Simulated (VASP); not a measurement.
**AlAs in VASP 6.6.1, single-point calculation**

INCAR

```
GGA = PE
LASPH = .TRUE.
ISIF = 2
NELM = 120
NBANDS = 11
PREC = Accurate
LWAVE = .FALSE.
NSW = 0
ISMEAR = -1
ENCUT = 520
EDIFF = 1E-7
SIGMA = 0.02
LREAL = .FALSE.
IBRION = -1
LCHARG = .FALSE.
```

KPOINTS

```
KPOINTS created by Atomic Simulation Environment
0
Monkhorst-Pack
8 8 8
0 0 0
```

POSCAR

```
Al As
 1.0000000000000000
     0.0000000000000000    2.8673138842000001    2.8117171924000002
     2.8673138842000001    0.0000000000000000    2.8117171924000002
     2.8673138842000001    2.8673138842000001    0.0000000000000000
 Al  As
   1   1
Cartesian
  0.0000000000000000  0.0000000000000000  0.0000000000000000
  1.4336569421000001  1.4336569421000001  1.4058585962000001
```

The recommended PBE PAW datasets give the neutral cell 8 valence electrons.

Command

```
mpirun -np 1 vasp_std
```

Predict the outcome of this run.

It converged. Results: gap between bands v and c on the k mesh 1.56 eV; least direct gap on the k mesh 2.28 eV; pressure 1.3 GPa. Band v is the last that the valence electrons fill when counted band by band, and c is the next.

OSZICAR

```
N       E                     dE             d eps       ncg     rms          rms(c)
DAV:   1     0.144772810151E+02    0.14477E+02   -0.29077E+03  3176   0.542E+02
DAV:   2    -0.857129645570E+01   -0.23049E+02   -0.22016E+02  4089   0.882E+01
DAV:   3    -0.959349079521E+01   -0.10222E+01   -0.10202E+01  3968   0.184E+01
DAV:   4    -0.960204767909E+01   -0.85569E-02   -0.85561E-02  3675   0.202E+00
DAV:   5    -0.960220906970E+01   -0.16139E-03   -0.16139E-03  3931   0.271E-01    0.317E+00
DAV:   6    -0.941507287669E+01    0.18714E+00   -0.33927E-01  3456   0.209E+00    0.183E+00
DAV:   7    -0.938347775227E+01    0.31595E-01   -0.16431E-01  3643   0.158E+00    0.676E-01
DAV:   8    -0.938404846974E+01   -0.57072E-03   -0.11144E-02  3518   0.490E-01    0.109E-01
DAV:   9    -0.938415689199E+01   -0.10842E-03   -0.41791E-04  3837   0.116E-01    0.619E-02
DAV:  10    -0.938429390474E+01   -0.13701E-03   -0.18603E-04  3460   0.727E-02    0.720E-03
DAV:  11    -0.938429749519E+01   -0.35904E-05   -0.20684E-05  3973   0.192E-02    0.573E-03
DAV:  12    -0.938429748416E+01    0.11028E-07   -0.20114E-06  3627   0.692E-03    0.179E-03
DAV:  13    -0.938429768747E+01   -0.20331E-06   -0.18452E-07  3859   0.226E-03    0.145E-03
DAV:  14    -0.938429767432E+01    0.13144E-07   -0.30985E-08  1917   0.773E-04
   1 F= -.93842977E+01 E0= -.93842977E+01  d E =-.200488E-11
```

The shifted mesh misses Γ, so a band edge there is missed.

On sound settings PBE gives a gap of 1.35 eV on its mesh and a pressure of 1.3 GPa for the intended cell.

Time and hardware: the VASP run behind this (2 atoms in its input) needed 52 s (wall time) on one MPI rank of Intel Xeon Platinum 8488C. The host was shared with other jobs.
